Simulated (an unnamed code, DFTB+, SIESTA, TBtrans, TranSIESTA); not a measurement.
# Green-function transport: N2 in line between two C chains (relaxed at zero bias, lead layers held)

Aim: how much does the transmission of N2 in line between two C chains (relaxed at zero bias, lead layers held) hang on the level of theory, and what does each level cost? The current runs along the third cell vector; the first and last atoms are layers of the leads.

Calculated with SIESTA 5.4.2, the unnamed code, TranSIESTA 5.4.2, TBtrans 5.4.2 and DFTB+ 25.1 with libNEGF; PBE, numerical atomic orbitals (DZP), PseudoDojo norm-conserving files converted to PSML; other levels are named step by step, in the first sound run; inputs show where later runs differ.

## Step 1: The structure

The cell holds 18 atoms: 16 C and 2 N. Its edges and angles: a = 9.000 Å, b = 9.000 Å, c = 22.852 Å, α = 90.0°, β = 90.0°, γ = 90.0°. Regions: left electrode layer, 6 atoms (6 C); scattering region, 6 atoms (4 C and 2 N); right electrode layer, 6 atoms (6 C). Vacuum lies along a and b. The structure's axis is c.

## Step 2: Relaxing the channel

The cell was put together by a script, and a conductance hangs on how the channel binds, so the channel relaxes first, in a cell of fixed length. The input lists the atoms that are held; the electrode layers are among them, since they must match the electrode run.

File RELAX.fdf:

```
SystemLabel RELAX
NumberOfAtoms 18
NumberOfSpecies 2
%block ChemicalSpeciesLabel
  1 6 C
  2 7 N
%endblock ChemicalSpeciesLabel
LatticeConstant 1.0 Ang
%block LatticeVectors
  9.000000 0.000000 0.000000
  0.000000 9.000000 0.000000
  0.000000 0.000000 22.851800
%endblock LatticeVectors
AtomicCoordinatesFormat Ang
%block AtomicCoordinatesAndAtomicSpecies
  4.500000 4.500000 0.640000 1
  4.500000 4.500000 1.920000 1
  4.500000 4.500000 3.200000 1
  4.500000 4.500000 4.480000 1
  4.500000 4.500000 5.760000 1
  4.500000 4.500000 7.040000 1
  4.500000 4.500000 8.320000 1
  4.500000 4.500000 9.600000 1
  4.500000 4.500000 10.855900 2
  4.500000 4.500000 11.995900 2
  4.500000 4.500000 13.251800 1
  4.500000 4.500000 14.531800 1
  4.500000 4.500000 15.811800 1
  4.500000 4.500000 17.091800 1
  4.500000 4.500000 18.371800 1
  4.500000 4.500000 19.651800 1
  4.500000 4.500000 20.931800 1
  4.500000 4.500000 22.211800 1
%endblock AtomicCoordinatesAndAtomicSpecies
XC.Functional GGA
XC.Authors PBE
PAO.BasisSize DZP
PAO.EnergyShift 0.01 Ry
PAO.SplitNorm 0.15
Mesh.Cutoff 300 Ry
ElectronicTemperature 800 K
Spin non-polarized
MaxSCFIterations 100
SCF.MustConverge false
SCF.DM.Tolerance 0.0002
SCF.H.Tolerance 0.002 eV
SCF.Mixer.Method Pulay
SCF.Mixer.Weight 0.1
SCF.Mixer.History 10
WriteMullikenPop 1
%block kgrid.MonkhorstPack
  1 0 0 0.0
  0 1 0 0.0
  0 0 4 0.0
%endblock kgrid.MonkhorstPack
Diag.ParallelOverK true
MD.TypeOfRun Broyden
MD.Steps 40
MD.MaxForceTol 0.05 eV/Ang
MD.MaxDispl 0.15 Ang
Geometry.Must.Converge false
WriteForces true
WriteMDXmol true
%block Geometry.Constraints
  atom [1 -- 6]
  atom [13 -- 18]
%endblock Geometry.Constraints
```

Run with:

```console
$ OMP_NUM_THREADS=1 siesta RELAX.fdf > relax.out
```

What it wrote:

```text
[set-up: chosen lines alone; mixer, timer, moment and ruler lines and repeats of a warning are left out throughout]
                           *  WELCOME TO SIESTA  *
reinit: Reading from file RELAX.fdf
reinit: System Label: RELAX
%block PAO.Basis                 # Define Basis set
# WARNING: This information might be incomplete!
C                     2                    # Species label, number of l-shells
 n=2   0   2                         # n, l, Nzeta
   4.484      3.048
   1.000      1.000
 n=2   1   2 P   1                   # n, l, Nzeta, Polarization, NzetaPol
   5.436      3.692
   1.000      1.000
N                     2                    # Species label, number of l-shells
 n=2   0   2                         # n, l, Nzeta
   3.944      2.617
   1.000      1.000
 n=2   1   2 P   1                   # n, l, Nzeta, Polarization, NzetaPol
   4.781      3.167
   1.000      1.000
%endblock PAO.Basis
siesta: System type = chain
initatomlists: Number of atoms, orbitals, and projectors:     18   234   144
redata: Spin configuration                          = none
redata: Mesh Cutoff                                 =   300.0000 Ry
redata: Max. number of SCF Iter                     =      100
Total number of electrons:    74.000000
siesta: k-grid: Number of k-points = 3
  [ 1 -- 6 ]
  [ 13 -- 18 ]
                        Begin Broyden opt. move =      0
Attempting to read DM from file... Failed...
InitMesh: MESH = 96 x 96 x 240 = 2211840
InitMesh: Mesh cutoff (required, used) =   300.000   304.848 Ry
[...]
iscf     Eharris(eV)        E_KS(eV)     FreeEng(eV)     dDmax    Ef(eV) dHmax(eV)
   scf:    1    -3144.304874    -3148.766088    -3148.862116  1.930516 -5.902361 12.673571
   scf:    2    -3159.867534    -3156.800155    -3156.896274  0.039399 -5.677077  4.681892
   scf:    3    -3158.425405    -3157.720478    -3157.816632  0.014317 -5.457494  3.442510
   scf:    4    -3158.688337    -3158.319446    -3158.415611  0.029696 -5.030554  1.814851
   scf:    5    -3158.766906    -3158.596390    -3158.692501  0.043402 -4.491918  0.301456
   scf:    6    -3158.616302    -3158.610363    -3158.706479  0.003199 -4.471477  0.066579
   scf:    7    -3158.611620    -3158.611126    -3158.707248  0.001332 -4.470391  0.033385
   scf:    8    -3158.611466    -3158.611346    -3158.707471  0.001578 -4.478781  0.023991
   scf:    9    -3158.611710    -3158.611544    -3158.707669  0.003011 -4.486362  0.009559
   scf:   10    -3158.611517    -3158.611542    -3158.707666  0.000483 -4.490330  0.022718
   scf:   11    -3158.611548    -3158.611554    -3158.707678  0.000180 -4.488463  0.006278
   scf:   12    -3158.611553    -3158.611554    -3158.707679  0.000103 -4.489524  0.003781
[... 65 or more further cycles, with the geometry moves between them ...]
   scf:    2    -3158.760410    -3158.910209    -3159.006819  0.011356 -4.498826  1.447234
   scf:    3    -3158.988866    -3158.980003    -3159.076546  0.009649 -4.499202  0.028354
   scf:    4    -3158.980077    -3158.980058    -3159.076602  0.000219 -4.499223  0.004493
   scf:    5    -3158.980063    -3158.980061    -3159.076606  0.000050 -4.499212  0.001651
SCF Convergence by DM+H criterion
max |DM_out - DM_in|         :     0.0000501375
max |H_out - H_in|      (eV) :     0.0016514615
SCF cycle converged after 5 iterations
[...]
siesta: E_KS(eV) =            -3158.9801
[...]
Max    0.172129    constrained
[...]
Begin Broyden opt. move =      7
[...]
InitMesh: MESH = 96 x 96 x 240 = 2211840
InitMesh: Mesh cutoff (required, used) =   300.000   304.848 Ry
[...]
iscf     Eharris(eV)        E_KS(eV)     FreeEng(eV)     dDmax    Ef(eV) dHmax(eV)
   scf:    1    -3158.967962    -3158.979987    -3159.076523  0.001137 -4.498330  0.084424
   scf:    2    -3158.963916    -3158.975062    -3159.071628  0.003342 -4.498755  0.404640
   scf:    3    -3158.980925    -3158.980230    -3159.076772  0.002771 -4.498436  0.009720
   scf:    4    -3158.980239    -3158.980237    -3159.076779  0.000104 -4.498474  0.001798
SCF Convergence by DM+H criterion
max |DM_out - DM_in|         :     0.0001037933
max |H_out - H_in|      (eV) :     0.0017984989
SCF cycle converged after 4 iterations
[...]
siesta: E_KS(eV) =            -3158.9802
[...]
Max    0.090659    constrained
[...]
Begin Broyden opt. move =      8
[...]
InitMesh: MESH = 96 x 96 x 240 = 2211840
InitMesh: Mesh cutoff (required, used) =   300.000   304.848 Ry
[...]
iscf     Eharris(eV)        E_KS(eV)     FreeEng(eV)     dDmax    Ef(eV) dHmax(eV)
   scf:    1    -3158.979318    -3158.980266    -3159.076813  0.000413 -4.498299  0.010798
   scf:    2    -3158.979673    -3158.980083    -3159.076628  0.000506 -4.498085  0.059040
   scf:    3    -3158.980292    -3158.980274    -3159.076820  0.000434 -4.498264  0.001883
   scf:    4    -3158.980275    -3158.980274    -3159.076821  0.000017 -4.498253  0.000505
SCF Convergence by DM+H criterion
max |DM_out - DM_in|         :     0.0000172392
max |H_out - H_in|      (eV) :     0.0005048667
SCF cycle converged after 4 iterations
[...]
siesta: E_KS(eV) =            -3158.9803
[...]
Max    0.041468    constrained
[...]
outcoor: Relaxed atomic coordinates (Ang):
[...]
siesta: Final energy (eV):
siesta:  Band Struct. =    -999.584059
siesta:       Kinetic =    2152.180757
siesta:       Hartree =    4192.348856
siesta:         Edftu =       0.000000
siesta:       Eso     =       0.000000
siesta:    Ext. field =       0.000000
siesta:         Exch. =    -993.991766
siesta:         Corr. =     -88.403431
siesta:     Bulk bias =       0.000000
siesta:   Exch.-corr. =   -1082.395197
siesta:  Ion-electron =  -10355.171473
siesta:       Ion-ion =    1934.056783
siesta:       Ekinion =       0.000000
siesta: D3 dispersion =       0.000000
siesta:         Total =   -3158.980274
siesta:         Fermi =      -4.498253
siesta: Atomic forces (eV/Ang):
siesta:      1    0.000000   -0.000000    0.064526
siesta:      2   -0.000000    0.000000   -0.068775
siesta:      3    0.000000   -0.000000    0.076865
siesta:      4   -0.000000    0.000000   -0.094259
siesta:      5    0.000000   -0.000000    0.137242
siesta:      6   -0.000000    0.000000    0.164112
siesta:      7   -0.000000    0.000000   -0.030103
siesta:      8    0.000000   -0.000000    0.040742
siesta:      9   -0.000000    0.000000    0.003233
siesta:     10   -0.000000    0.000000   -0.002865
siesta:     11    0.000000   -0.000000   -0.041468
siesta:     12   -0.000000    0.000000    0.030557
siesta:     13   -0.000000   -0.000000   -0.164139
siesta:     14    0.000000    0.000000   -0.137361
siesta:     15   -0.000000   -0.000000    0.094337
siesta:     16    0.000000    0.000000   -0.076913
siesta:     17   -0.000000   -0.000000    0.068801
siesta:     18   -0.000000    0.000000   -0.064534
siesta: ----------------------------------------
siesta:    Tot   -0.000000   -0.000000   -0.000001
[...]
WARNING: BASIS_ENTHALPY and BASIS_HARRIS_ENTHALPY files are deprecated. They will be removed in future releases.
[...]
Mulliken Atomic Populations:
Atom #   charge [q] valence [e]  Species
     1    -0.004671    4.004671  C
     2    -0.004118    4.004118  C
     3    -0.009618    4.009618  C
     4    -0.010229    4.010229  C
     5    -0.032209    4.032209  C
     6    -0.044529    4.044529  C
     7    -0.073759    4.073759  C
     8    -0.270465    4.270465  C
     9     0.449601    4.550399  N
    10     0.449591    4.550409  N
    11    -0.270460    4.270460  C
    12    -0.073759    4.073759  C
    13    -0.044529    4.044529  C
    14    -0.032208    4.032208  C
    15    -0.010229    4.010229  C
    16    -0.009618    4.009618  C
    17    -0.004118    4.004118  C
    18    -0.004671    4.004671  C
--------------------
 Total    -0.000000
[...]
InitMesh               9       0.024       0.217     0.11
[...]
Job completed
Job completed
```

Wall time 3.4 min (1 MPI rank of Intel Xeon Platinum 8559C (Emerald Rapids), shared host); peak memory 0.49 GiB.

The steps of the relaxation:

```
step  energy less that of the first step (eV)
   1                                   0.0000
   2                                  11.4756
   3                                   0.6887
   4                                  -0.1829
   5                                  -0.3169
   6                                  -0.3678
   7                                  -0.3685
   8                                  -0.3686
```

The atoms that moved most (Å):

```
atom     dx     dy      dz  length
  N9  0.000  0.000  -0.035   0.035
 N10  0.000  0.000   0.035   0.035
```

Numbers from this step:

```yaml
free_energy: -3159.0768 eV
fermi_energy: -4.498 eV
orbitals: 234
largest_force_component_on_a_free_atom: 0.04147 eV/Å
geometry_steps: 9
```

The path lists 8 of the run's 9 geometries; the energy of the last one is missing from the table. From the first geometry to the last the energy changes by -0.369 eV.

[end of part 1 of 6]

[Logs are printed without paths, hosts, clocks, repeated set-up lines and the standing remarks that a program may print on its own settings, such as how far it seeks lower states.]

[Hosts, paths, dates, database ids (printed as entryN), source tags and the programs' standing remarks are cut or masked in the printed files.]

[The hand estimate by Mott's formula is printed only where it lies within 25 % of the full integral.]
